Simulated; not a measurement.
input.yaml

```yaml
crystal:
  lattice:
    - [2.699357978, 0.0, 0.0]
    - [-1.349678989, 2.3377125828, 0.0]
    - [0.0, 0.0, 4.5114452516]
  atoms:
    - { symbol: Pd, position: [0.3333333333, 0.6666666667, 0.25] }
    - { symbol: Pd, position: [0.6666666667, 0.3333333333, 0.75] }
hamiltonian:
  xc: lda
  pseudopotentials:
    kind: paw_fr
    paw:
      Pd: "pseudopotentials/Pd.paw"
basis:
  ecutwfc: 420
  fft_grid_basis: typed
kpoints:
  mp_grid: { grid: [13, 13, 7], shift: [0, 0, 0] }
magnetization:
  noncollinear: true
  spin_orbit: true
scf:
  occupations: { method: fermi_dirac, width: 0.1 }
```

Output

```
Warning: the record states the generating functional pbe (its physics header spells it `PBE`), which answers neither for hamiltonian.xc's functional nor for the lda family's — results may be inconsistent (PPs are generated against a specific XC)
Engine: dft, x86_64-unknown-linux-gnu
Pseudopotentials: kind: paw_fr
Pseudopotential: Pd, paw_fr, valence charge 18, recommended cutoff 420 eV (normal) 
Functional definition: SPW92
  exchange = slater_x
  correlation = pw_c
non-collinear run that drives no moment, with spin-orbit: no starting moment large enough to seed its density (crystal.atoms[].spin), no starting occupations that ask for one, no magnetisation constraint and no magnetic field, so the semilocal B_xc is pinned to zero
Crystal: 2 atoms, lattice volume = 28.469 Å³
Basis set: ecut = 420 eV, 549 PW (Γ)
Bands: 44, of which v1, the nominal top of the filled ones, is band 36 counted from 1 (35 counted from 0)
Symmetry: 24 space group operations + 24 with time reversal
Magnetic group: BNS 194.264 (UNI 1494), of the structure as read, at distance tolerance 3.1e-5 Å
k-points: 84 of 1183
Projection manifold: j_resolved (fully-relativistic pseudo-atomic orbitals)
Non-local potential: Pd, projectors of the file, l = 0: 2, l = 1: 4, l = 2: 4, l = 3: 2
PAW form: soft (Blöchl's): semilocal exchange-correlation on the pseudo side does not see the compensation charge
PAW frozen core: Pd, regenerated for the run's functional, and the local potential with it (the file was generated under x = pbe(κ = 0.804, μ = 0.2195149727645171), c = pbe(β = 0.06672455060314922))
PAW one-centre angular grid: Pd, 590 points (default); XC on 64 Gauss nodes
Initial density: superposition of atomic densities (chi_scale 0.1, normalization cell)
Initial wavefunctions: pseudopotential atomic-orbital guess
Functional: x = slater, c = lda
SCF iter   1: F=—  HF=-13695.587640 eV  |F-HF|=—  |Δ(HF+E_count)|=         —  Δρ=1.72e-1  dr2=8.23e0  dr2_m=0.00e0 (ungated)  ethr=3.10e-3  |M|=0.00e0 ∫|m|=0.00e0 μB  |m|>n=0.0e0 m-floor=0.0e0 τ_xc=0.0e0  β_m=0.30  ⟨swp⟩=8.4  Hψ=9488  notcnv=0  defer=12
spin=Noncollinear: Kerker preconditioning applied to the charge; magnetization (m_x, m_y, m_z) channels mix plain (no charge-response kernel on spin).
SCF iter   2: F=—  HF=-13694.008170 eV  |F-HF|=—  |Δ(HF+E_count)|=    1.58e0  Δρ=1.02e-1  dr2=2.85e0  dr2_m=0.00e0 (ungated)  ethr=3.10e-3  |M|=0.00e0 ∫|m|=0.00e0 μB  |m|>n=0.0e0 m-floor=0.0e0 τ_xc=0.0e0  β_m=0.50  ⟨swp⟩=2.0  Hψ=3245  notcnv=0  defer=110
SCF iter   3: F=—  HF=-13693.178918 eV  |F-HF|=—  |Δ(HF+E_count)|=   8.29e-1  Δρ=2.34e-2  dr2=6.46e-2  dr2_m=0.00e0 (ungated)  ethr=3.10e-3  |M|=0.00e0 ∫|m|=0.00e0 μB  |m|>n=0.0e0 m-floor=0.0e0 τ_xc=0.0e0  β_m=0.75  ⟨swp⟩=2.2  Hψ=2995  notcnv=0  defer=112
SCF iter   4: F=—  HF=-13693.170891 eV  |F-HF|=—  |Δ(HF+E_count)|=   8.03e-3  Δρ=3.05e-3  dr2=2.57e-3  dr2_m=0.00e0 (ungated)  ethr=1.80e-4  |M|=0.00e0 ∫|m|=0.00e0 μB  |m|>n=0.0e0 m-floor=0.0e0 τ_xc=0.0e0  β_m=0.88  ⟨swp⟩=2.0  Hψ=3781  notcnv=0  defer=144
SCF iter   5: F=—  HF=-13693.170323 eV  |F-HF|=—  |Δ(HF+E_count)|=   5.68e-4  Δρ=1.02e-3  dr2=1.79e-4  dr2_m=0.00e0 (ungated)  ethr=7.13e-6  |M|=0.00e0 ∫|m|=0.00e0 μB  |m|>n=0.0e0 m-floor=0.0e0 τ_xc=0.0e0  β_m=0.94  ⟨swp⟩=2.0  Hψ=2593  notcnv=0  defer=144
SCF iter   6: F=—  HF=-13693.170307 eV  |F-HF|=—  |Δ(HF+E_count)|=   1.58e-5  Δρ=2.14e-4  dr2=1.20e-5  dr2_m=0.00e0 (ungated)  ethr=4.96e-7  |M|=0.00e0 ∫|m|=0.00e0 μB  |m|>n=0.0e0 m-floor=0.0e0 τ_xc=0.0e0  β_m=0.97  ⟨swp⟩=2.4  Hψ=2925  notcnv=0  defer=144
SCF iter   7: F=—  HF=-13693.170306 eV  |F-HF|=—  |Δ(HF+E_count)|=   1.90e-6  Δρ=4.12e-5  dr2=3.60e-7  dr2_m=0.00e0 (ungated)  ethr=3.33e-8  |M|=0.00e0 ∫|m|=0.00e0 μB  |m|>n=0.0e0 m-floor=0.0e0 τ_xc=0.0e0  β_m=0.98  ⟨swp⟩=2.4  Hψ=2522  notcnv=0  defer=144
SCF iter   8: F=-13693.170305 eV  HF=-13693.170305 eV  |F-HF|=4.66e-9  |Δ(HF+E_count)|=   6.89e-8  Δρ=7.75e-6  dr2=1.17e-8  dr2_m=0.00e0 (ungated)  ethr=2.78e-10  |M|=0.00e0 ∫|m|=0.00e0 μB  |m|>n=0.0e0 m-floor=0.0e0 τ_xc=0.0e0  ⟨swp⟩=2.0  Hψ=3729  notcnv=0
SCF 1 converged in 8 iterations: F = -13693.170305 eV  dr2 = 1.17e-8
SCF converged after 8 iterations
Magnetization: |M| = 0.0000 μB,  M = (+0.0000, +0.0000, +0.0000) μB
Absolute magnetization: 0.0000 μB (∫|m|)
  site 0: m = (+0.0000, +0.0000, +0.0000) μB, |m| = 0.0000 μB  (R = 1.11 Å)
  site 1: m = (+0.0000, +0.0000, +0.0000) μB, |m| = 0.0000 μB  (R = 1.11 Å)
Free energy (F): -13693.170305 eV
Harris-Foulkes:  -13693.170305 eV  (|F-HF|=4.66e-9)
Internal energy: -13693.043871 eV  (E = F + TS)
E sigma→0 (E₀):  -13693.107088 eV
Entropy (-TS):   -0.126435 eV (-63.217 meV/atom)
Fermi energy:    20.484520 eV
--- Per-component energies (eV) ---
  E_band       = -254.903647
  E_kinetic    = 1028.461725
  E_local      = -3404.355688  (includes V_loc(G=0)·N_el)
  E_nonlocal   = 443.382778
  E_hartree    = 1382.066763
  E_xc         = -336.243553
  E_vxc        = -423.823171  (∫ρ·V_xc dr)
  E_paw        = -7248.114454  (= ΣΔE_a)
  E_vpaw       = -662.699509  (= ΣTr[D̂ρ^β])
  E_aug_tail   = 0.000444  (compensation charges beyond the density's cutoff)
  E_ewald      = -5559.610503
  E_core_change = 1.368619  (= ΣΔE_core)
  E_smearing   = -0.126435  (= −TS)
  E_closure    = -0.000000  (closes the sum)
  Σ components = -13693.170305   (vs F -13693.170305, Δ=0.00e0)
```

Launched by

```sh
dft run input.yaml --threads 2 --pin off --max-ram 5120MiB --backend cpu --events-out ev --progress --plain --runs-dir out
```

On 2 threads of Intel(R) Xeon(R) 6975P-C (Granite Rapids) (shared host) this took about 3 s of wall time and 5.7 s of CPU time.
